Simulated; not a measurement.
# CaHPbS, relaxation

The command:

```bash
dft run input.yaml --threads 2 --pin off --max-ram 2560MiB --backend cpu --events-out ev --progress --plain --runs-dir out
```

input.yaml:

```yaml
crystal:
  lattice:
    - [2.305028, 3.99242, 0.0]
    - [-2.305028, 3.99242, 0.0]
    - [0.0, 0.0, 5.222634]
  atoms:
    - { symbol: H, position: [0.6667, 0.6666, 0.964] }
    - { symbol: Pb, position: [0.3333, 0.3334, 0.4465] }
    - { symbol: S, position: [0.6667, 0.6666, 0.6164] }
    - { symbol: Ca, position: [0.0, 0.0, 0.0] }
  symmetry: { tolerance: 0.0003 }
kpoints:
  mp_grid: { grid: [8, 8, 6], shift: [0, 0, 0] }
magnetization:
  spin_polarized: false
scf:
  occupations: { method: fermi_dirac, width: 0.0499 }
  lower_state_search: "off"
hamiltonian:
  pseudopotentials: { kind: paw }
  xc: r2scan
basis:
  ecutwfc: 500
  fft_grid_basis: typed
relax:
  max_steps: 40
output:
  forces: true
  stress: true
  eigenvalues: true
  bader: true
  populations: true
  elf: true
  write_potential: true
  volumetric_format: npy
  dos:
    e_range: [-12, 8]
    de: 0.05
    projected: { site_lists: { Ca: [Ca], H: [H], Pb: [Pb], S: [S] } }
  write_density: true
checkpoint:
  read: saved_state
```

Origin of the cell: a known structure type with other elements, at an estimated volume, so it need not be a known compound.

The saved state is a converged single point of the same cell.

Steps:

```json
{"step": "1", "ΔF (meV/atom)": "0.0", "max force component (eV/Å)": "0.721", "SCF iterations": "7", "step was": "accepted"}
{"step": "2", "ΔF (meV/atom)": "-43.4", "max force component (eV/Å)": "0.499", "SCF iterations": "6", "step was": "accepted"}
{"step": "3", "ΔF (meV/atom)": "-90.1", "max force component (eV/Å)": "0.435", "SCF iterations": "6", "step was": "accepted"}
{"step": "4", "ΔF (meV/atom)": "-121.2", "max force component (eV/Å)": "0.442", "SCF iterations": "6", "step was": "accepted"}
{"step": "5", "ΔF (meV/atom)": "-147.7", "max force component (eV/Å)": "0.303", "SCF iterations": "6", "step was": "accepted"}
{"step": "6", "ΔF (meV/atom)": "-152.2", "max force component (eV/Å)": "0.313", "SCF iterations": "6", "step was": "accepted"}
{"step": "7", "ΔF (meV/atom)": "-159.2", "max force component (eV/Å)": "0.110", "SCF iterations": "7", "step was": "accepted"}
{"step": "8", "ΔF (meV/atom)": "-165.3", "max force component (eV/Å)": "0.083", "SCF iterations": "9", "step was": "accepted"}
{"step": "9", "ΔF (meV/atom)": "-163.2", "max force component (eV/Å)": "0.186", "SCF iterations": "9", "step was": "rejected"}
{"step": "10", "ΔF (meV/atom)": "-167.3", "max force component (eV/Å)": "0.038", "SCF iterations": "9", "step was": "accepted"}
{"step": "11", "ΔF (meV/atom)": "-167.5", "max force component (eV/Å)": "0.011", "SCF iterations": "6", "step was": "accepted"}
{"step": "12", "ΔF (meV/atom)": "-167.5", "max force component (eV/Å)": "0.004", "SCF iterations": "5", "step was": "accepted"}
```

The starting structure.

Space group P3m1 (No. 156); the run's cell has a = 4.610 Å, b = 4.610 Å, c = 5.223 Å, α = 90.00°, β = 90.00°, γ = 60.00°. Shortest distances: H–S 1.82 Å, Ca–H 2.67 Å, Pb–S 2.81 Å, Ca–S 3.33 Å, Ca–Pb 3.54 Å.

After:

Space group P3m1 (No. 156); the run's cell has a = 4.610 Å, b = 4.610 Å, c = 5.223 Å, α = 90.00°, β = 90.00°, γ = 60.00°. Shortest distances: H–S 2.48 Å, Ca–S 2.80 Å, H–Pb 2.81 Å, Ca–H 3.12 Å, Pb–S 3.24 Å.

```yaml
crystal:
  lattice:
    - [2.30503, 3.99242, 0.00000]
    - [-2.30503, 3.99242, 0.00000]
    - [0.00000, 0.00000, 5.22263]
  atoms:
    - { symbol: H, position: [0.66667, 0.66667, 0.16061] }
    - { symbol: Pb, position: [0.33333, 0.33333, 0.33238] }
    - { symbol: S, position: [0.66667, 0.66667, 0.68493] }
    - { symbol: Ca, position: [0.00000, 0.00000, 0.84898] }
```

```yaml
Free_energy_lowered_by: 167.5 meV/atom
Final_pressure: -3.15 GPa
Relaxation_steps_listed: 12
```

Caveats: no moments, though an odd count or open d shells may carry them; no spin-orbit coupling, though heavy elements are present; the SCF threshold is looser than advised for a stress; the relaxation held the start's symmetry, so the end may be a saddle point.

The run took 3.5 min on 2 threads of Arm Neoverse V1 (shared host), peak memory 0.64 GiB, from a saved density.
